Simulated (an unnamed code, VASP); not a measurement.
**Cr in VASP and in the unnamed code**

```
Cr
1.0
     2.45805    0.00000    0.00000
    -1.22902    2.12873    0.00000
     0.00000    0.00000    4.38143
Cr
2
Direct
  0.00000 0.00000 0.00000
  0.33333 0.66667 0.50000
```

The cell was built by a generator and needn't be a form met in nature.

Alike in both runs: task relaxation of cell and atoms; functional PBEsol; k mesh 21 × 21 × 10; occupations gaussian, width 0.1 eV; no spin polarisation.

|  | VASP | unnamed code |
| --- | --- | --- |
| version | VASP 6.6.1 | unnamed code |
| potentials or method | VASP PAW PBE potentials, release 64 (Cr_pv) | scalar-relativistic, plane waves, PAW |
| plane-wave cutoff (eV) | 600 | 420 |
| valence electrons in the cell | 24 | 28 |

```tsv
	VASP	unnamed code	unnamed code less VASP
gap on the k mesh at the Fermi level, each at its own relaxed structure (eV)	none	none	-
relaxed volume (Å³/atom)	11.46	11.49	+0.024
relaxed cell length with the largest relative difference (Å)	2.455	2.457	+0.0020
```

A gap of «none» marks a metal or a gap that the smearing closes. The two sets of potentials don't hold the same shells in valence.

Caveats: the PAW data sets were made with another functional, which shifts forces and pressure a little (VASP); the run has no spin polarisation. Spin polarisation is off, so any magnetic state and its effect on volume and gap are missing.

Cost of the runs:

|  | VASP | unnamed code |
| --- | --- | --- |
| wall time | not given | 12 s |
| run on | 1 core | 2 threads |
| processor | AMD EPYC 9R45 (Zen 5) | Arm Neoverse V2 |
| launch command | `mpirun -np 1 vasp_std > vasp.out` | `dft run input.yaml --threads 2 --pin off --max-ram 4096MiB --backend cpu --events-out ev --progress --plain --runs-dir out` |

Each run was timed once on a shared host, so it is rough. The unnamed code's time covers its whole relaxation, of 4 steps. The unnamed code was a development build.
